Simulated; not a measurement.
**RbAlO$_{2}$: reading a single point**

```
O Al Rb
1.0
     0.00000    3.96752    3.96752
     3.96752    0.00000    3.96752
     3.96752    3.96752    0.00000
O Al Rb
4 2 2
Direct
  0.12500 0.12500 0.12500
  0.62500 0.12500 0.12500
  0.12500 0.12500 0.62500
  0.12500 0.62500 0.12500
  0.00000 0.00000 0.00000
  0.25000 0.25000 0.25000
  0.50000 0.50000 0.50000
  0.75000 0.75000 0.75000
```

The numbers come from plane-wave PAW DFT: PBE, no spin polarisation, 420 eV, 6×6×6 Γ-centred k points, tetrahedron occupations. Nothing was relaxed.

- Band edges: Within 0.7 eV of the edges, the states project mainly on O p (97 %) below the gap and on Rb s (73 %) and O s (18 %) above it.
- Formation energy: -2.47 eV an atom against the elements' usual phases (free molecules for gases, crystals otherwise, with no correction for O₂ or N₂), so it is bound against them; other compounds may still compete. Relaxing would lower it.
- Stress: The pressure is 6.9 GPa (compression positive), so with the atoms held at these fractions the cell would first expand.
- Charges: Bader charges in e: Rb +0.83, Al +2.53, O -1.68. In the mean Al gives up most and O takes most.
- Electronic structure: The gap is 3.71 eV, indirect (the least direct gap found is 3.72 eV). A semilocal functional usually gives too small a gap.

Origin: a known structure type with other elements, at an estimated volume, so it need not be a known compound. 

The run behind this (8 atoms in its input) needed 48 s of wall time on one thread (processor not recorded). The program was a development build.
